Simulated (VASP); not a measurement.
Input of a VASP 6.6.1 run:

Contents of INCAR:

```
PREC     = Normal         # precision mode
ENCUT    = 520            # plane-wave cutoff, eV
EDIFF    = 1E-4           # SCF threshold, eV
ISMEAR   = 0              # smearing method
SIGMA    = 0.15           # smearing width, eV
LREAL    = F              # projectors in reciprocal space
LASPH    = T              # aspherical terms in the spheres
NELM     = 60             # most SCF steps
ALGO     = Fast           # electronic algorithm
ISIF     = 3              # what is computed and relaxed
LWAVE    = F              # write WAVECAR
LCHARG   = F              # write CHGCAR
GGA      = PE             # functional
IBRION   = 2              # ionic algorithm
NSW      = 24             # ionic steps
EDIFFG   = -0.08          # ionic threshold
KPAR     = 2
```

The input KPOINTS:

```
regular mesh
0
Gamma
  7 7 7
```

File POSCAR:

```
TiSi
1.0
    0.0000000000      2.5173016600      2.5173016600
    2.5173016600      0.0000000000      2.5173016600
    2.5173016600      2.5173016600      0.0000000000
Ti Si
1 1
Direct
    0.0000000000      0.0000000000      0.0000000000
    0.5000000000      0.5000000000      0.5000000000
```

Potentials or basis: VASP PAW PBE potentials, release 64 (Ti_sv, Si).

Run with:

```bash
$ cat potpaw_PBE.64/Ti_sv/POTCAR potpaw_PBE.64/Si/POTCAR > POTCAR
$ mpirun -np 2 vasp_std > vasp.out
```

(1) What does it give for the band gap on the k mesh?

(2) Predict the relaxed volume.

(3) Predict the relaxed cell.

(4) Predict the space group after relaxing (to 0.05 Å).

## Answers

(1) none (metal or under the smearing width).

(2) 16.51 Å³/atom.

(3) a = 3.601 Å, b = 3.601 Å, c = 3.601 Å, α = 60.00°, β = 60.00°, γ = 60.00°.

(4) Fm-3m (No. 225).

The PBE cell relaxation behind this (2 atoms in its input) took 7.2 s (wall time) on 2 MPI ranks of AMD EPYC 9R45 (Zen 5). The host was shared with other jobs, which can slow a run.
